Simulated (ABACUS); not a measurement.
## CrN in ABACUS: the effect of strain along c

CrN:

```xyz
2
Lattice="2.5087 0.0000 0.0000 0.0000 2.5087 0.0000 0.0000 0.0000 2.3582" Properties=species:S:1:pos:R:3 pbc="T T T"
Cr    1.2543    1.2543    1.1791
N     0.0000    0.0000    0.0000
```

The cell was built by a generator and needn't be a form met in nature.

The cell isn't the ideal one: cell strained by -0.06 along c.

Alike in all runs:

* Program: ABACUS 3.10.1
* Task: single point
* Functional: PBE
* Potentials or basis: PseudoDojo NC SR 0.4.1 PBE standard
* Cutoff: 1293 eV
* Density cutoff: 5170 eV
* Basis: plane waves
* k mesh: 8 × 8 × 8
* Occupations: fermi-dirac, width 0.05 eV
* Spin: collinear spin, ferromagnetic start
* Starting moments: [3.0, 0.0] μB
* Radial cutoff of the potentials (pseudo_rcut): 7 bohr
* SCF threshold on the density: 1e-08
* Max SCF steps: 100
* Eigensolver: dav
* Mixing: broyden

Question: One run gave: pressure -7.9 GPa; moment 0.93 μB. Which strain along c did it use?
A. 0
B. 0.06
C. -0.03
D. -0.06
E. 0.03

Answer: E.

```csv
strain along c,pressure (GPa),moment (μB)
-0.06,23.4,0.72
-0.03,10.6,0.81
0,0.3,0.88
0.03,-7.9,0.93
0.06,-14.3,0.98
```

Caveats: a cell with one magnetic atom can't hold antiferromagnetic order, which such compounds often take.

Run times: 5 timed runs behind this (PBE single point; inputs of 2 atoms) took 15 to 34 s of wall time each (median 31 s), on 4 MPI ranks of Intel Xeon Platinum 8259CL (Skylake/Cascade Lake). The hosts were shared with other jobs, which can slow a run.
